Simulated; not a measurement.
System: CdO (rock salt type, first atom moved by 0.06 Å along [111]), 2 atoms in the cell.

```
Cd O
1.0
     0.00000    2.39000    2.39000
     2.39000    0.00000    2.39000
     2.39000    2.39000    0.00000
Cd O
1 1
Direct
  0.00725 0.00725 0.00725
  0.50000 0.50000 0.50000
```

Code and potentials: built-in PAW hard set, 700 eV. Settings: k-mesh 4×4×4 Γ-centred; Fermi–Dirac smearing of 0.05 eV; no spin polarisation. For HSE06: exchange singularity: Wigner-Seitz.

One run gave:

```
Pressure        : -5.92 GPa
Gap on the mesh : 0.80 eV
```

| atom | Fx (eV/Å) | Fy (eV/Å) | Fz (eV/Å) |
| --- | --- | --- | --- |
| Cd1 | -0.076 | -0.076 | -0.076 |
| O2 | 0.076 | 0.076 | 0.076 |

Q: Which level of theory was it?
A. PBE
B. HSE06

A: B. All runs:

```tsv
level	pressure (GPa)	gap (eV)	rms force (eV/Å)
PBE	-0.50	0.00	0.157
HSE06	-5.92	0.80	0.131
```

The stress includes the program's correction for the finite plane-wave basis.

The k-mesh is coarse, so these values belong to this mesh and can lie far from the converged ones. A gap read on the mesh is an upper bound of this method's gap, since the mesh can miss a band edge. Spin–orbit coupling is left out; with heavy elements it can shift the gap and split levels by tenths of an eV. Potentials made with PBE were used with another functional (at least in: built-in PAW hard set, 700 eV (HSE06)). The real crystal is a semiconductor; semilocal functionals such as PBE can close its gap, a known failure.

Run time: one of the runs behind this (2 atoms in its input), took 1.5 s on one thread (processor not recorded). Launch command: `dft run input.yaml --threads 1`. The host was shared, and the program was a development build.
